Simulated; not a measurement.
Here is an unrelaxed guess for Al3FeCo2.

```
CELL_PARAMETERS angstrom
2.97656 0.00000 0.00000
0.00000 2.97656 0.00000
0.00000 0.00000 8.92969
ATOMIC_POSITIONS crystal
Al 0.00000 0.00000 0.00000
Al 0.00000 0.00000 0.66667
Al 0.00000 0.00000 0.33333
Fe 0.50000 0.50000 0.50000
Co 0.50000 0.50000 0.83333
Co 0.50000 0.50000 0.16667
```

All numbers below come from DFT PBE, scalar-relativistic, plane waves, PAW. Settings: cutoff 420 eV, Γ-centred mesh 6×6×2 on the computed 6-atom cell, Gaussian smearing of 0.10 eV; collinear spin from starting moments 0.0 0.0 0.0 4.0 3.0 3.0 μB.

Formation energies are uncorrected and refer to the elements' standard structures at the same level.

Q: What does a single point on this coarse mesh give?

A: The pressure is -16.6 GPa (the mean over three directions, positive in compression), the largest force is 0.11 eV/Å, and the energy is −0.42 eV/atom against the elements. The shortest distance is 2.58 Å.

Q: How much does it gain on relaxing, and where does it end?

A: Relaxing gains under 0.1 eV/atom (the start's value is from the coarse mesh, so the gain is rough) in 9 ionic steps and ends at −0.51 eV/atom on the finer mesh. The symmetry stays P4/mmm (No. 123). The volume per atom shrinks by 11.5 %, from 13.2 to 11.7 Å³. The shortest distance goes from 2.58 Å (Al–Co and Al–Fe) to 2.47 Å (Al–Co and Al–Fe). Conventional cell: a = 2.856 Å, c = 8.587 Å. Al on a site of symmetry 4/mmm has 8 Co at 2.47 Å and 6 Al at 2.86–2.88 Å; Fe has 8 Al at 2.47 Å, 4 Fe at 2.86 Å and 2 Co at 2.87 Å; around Co lie 8 Al at 2.47–2.49 Å, 5 Co at 2.84–2.86 Å and 1 Fe at 2.87 Å; 1 more site not described.

The last run used collinear spin, a 14×14×6 mesh (in the run's order of axes) for its 6-atom cell and Gaussian smearing of 0.10 eV. Another magnetic order may lie lower. The relaxation can't lower the symmetry of the start. A structure relaxed within its symmetry needn't be a true minimum.

Wall time of the runs with 6 atoms in the input, where recorded: PBE single point, 7.5 s; PBE cell relaxation (2 runs), 32 s to 2.2 min each. They ran on one thread of Intel Xeon 6975P-C (Granite Rapids). Launch command: `dft run input.yaml --threads 1 --pin off --max-ram 2560MiB --backend cpu --events-out ev --progress --plain --runs-dir out`. Each time covers all that its run computed. The hosts were shared, and the program was a development build.
